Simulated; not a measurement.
An ordered 8-atom cell of AlBAs2 on the zincblende lattice (I-42d): an output whose functional has been blanked. Cell and atoms come from a relaxation with r2SCAN.

```xyz
8
Lattice="-2.6540 2.6540 5.0892 2.6540 -2.6540 5.0892 2.6540 2.6540 -5.0892" Properties=species:S:1:pos:R:3 pbc="T T T"
B     0.0000    0.0000    0.0000
As    1.0480    1.3270    1.2723
B     0.0000    2.6540    2.5446
As    1.3270   -1.6060    3.8169
Al    0.0000    0.0000    5.0892
As    1.6060    1.3270    6.3615
Al    2.6540    0.0000    2.5446
As   -1.3270    1.6060    3.8169
```

```
Pseudopotential: B, paw, valence charge 3, recommended cutoff 500 eV
Pseudopotential: As, paw, valence charge 15, recommended cutoff 500 eV
Pseudopotential: Al, paw, valence charge 3, recommended cutoff 500 eV
Crystal: 8 atoms, lattice volume = 143.384 Å³
Basis set: ecut = 500 eV, 3651 PW (Γ)
Bands: 42, of which v1, the nominal top of the filled ones, is band 36 counted from 1 (35 counted from 0)
Symmetry: 8 space group operations
Space group: I-42d (ITA 122)
k-points: 59 of 512 (time reversal used)
preconditioner: auto → Resta (q_TF=auto, 2.432 Å⁻¹)  ε∞=4.5  [insulator: Δε(μ)=1.141 eV  ℏωp=17.5 eV]
SCF 1 converged in 7 iterations: F = -20854.029876 eV  dr2 = 1.11e-8
SCF converged after 7 iterations
Free energy (F): -20854.029876 eV
Fermi energy:    8.327813 eV
--- Stress (GPa, compression-positive) ---
       -0.000532       0.000000       0.000000
        0.000000      -0.000532       0.000000
        0.000000       0.000000       0.009276
  P = ⅓ Tr σ = 0.0027 GPa (0.027 kbar)
--- Band table (eV; the first three rows and the last of 59) ---
  k-point 0: bands = […, 4.0317, 5.4715, 5.4715, 8.3277, 8.3277, 8.3278, 9.4696, 10.1576, 11.5802, 11.8597, …]
  k-point 1: bands = […, 4.3500, 5.4114, 5.6656, 7.2877, 7.8426, 8.2384, 9.8221, 10.9960, 11.8797, 11.9216, …]
  k-point 2: bands = […, 5.0199, 5.5343, 6.0640, 6.4604, 6.7906, 7.9536, 10.3226, 11.8011, 12.0587, 12.1931, …]
  k-point 58: bands = […, 5.4444, 5.4444, 5.9766, 5.9766, 6.7454, 6.7454, 10.0952, 10.0952, 10.3029, 10.3029, …]
```

The file bands.tsv (bands near the Fermi energy, numbered from 0, rounded):
```tsv
# k_distance	band_31	band_32	band_33	band_34	band_35	band_36	band_37	band_38	band_39
# fermi_ev = 8.327813
# [0, 0, 0] at k_distance = 0.000000
# [0, 0, 0.5] at k_distance = 0.837029
# [0.25, 0.25, 0.25] at k_distance = 1.145681
# [0, 0.5, 0] at k_distance = 1.737550
# [0.5, 0.5, -0.5] at k_distance = 2.405063
# [0.3179874424, 0.6820125576, -0.3179874424] at k_distance = 2.835973
# [-0.3179874424, 0.3179874424, 0.3179874424] at k_distance = 3.532174
# [-0.1359748847, 0.1359748847, 0.5] at k_distance = 3.963084
# [0.5, 0.5, -0.1359748847] at k_distance = 4.659285
# levels_relative_to = fermi_ev
0.000	-2.856	-2.856	0.000	0.000	0.000	1.142	1.830	3.252	3.532
0.837	-1.874	-1.332	-1.332	-1.036	-1.036	2.215	2.215	3.559	3.559
1.146	-2.573	-1.390	-1.390	-1.330	-1.330	2.847	2.847	3.153	3.153
1.738	-3.280	-2.280	-2.154	-1.452	-1.200	3.324	3.455	3.925	4.103
2.405	-2.883	-2.351	-2.351	-1.582	-1.582	1.767	1.767	1.975	1.975
2.836	-3.202	-2.450	-2.373	-1.297	-0.873	1.848	3.108	3.883	4.131
3.532	-3.202	-2.450	-2.373	-1.297	-0.873	1.848	3.108	3.883	4.131
3.963	-2.522	-1.467	-1.467	-1.235	-1.235	2.585	2.585	4.157	4.157
4.659	-2.522	-1.467	-1.467	-1.235	-1.235	2.585	2.585	4.157	4.157
```
In order the rows are Γ, X, P, N, M, S, S₀, R, G.

**Question.** Which level of theory was used?
A. r2SCAN
B. PBE
C. PBE0
D. LDA

**Answer.** A. r2SCAN. The cutoff of 500 eV is the one that these potentials recommend for a meta-GGA. There is no exchange loop, so no exact exchange. The stress vanishes on a cell relaxed with r2SCAN. The r2SCAN gap is direct at Γ: 1.14 eV. The log narrows the family; the member has to be judged from the numbers.

Run as `dft run input.yaml --threads 4 --pin off --max-ram 6451MiB --backend cpu --events-out ev --progress --plain --runs-dir out`. It took 31 s on 4 threads of Intel(R) Xeon(R) Processor @ 2.50GHz (Skylake/Cascade Lake), on a shared host, load about 0.9 per core; peak host memory 1 GiB.

Note: simulated data, non-magnetic, for a generated structure that need not be the stable one.

Spin-orbit coupling is left out.
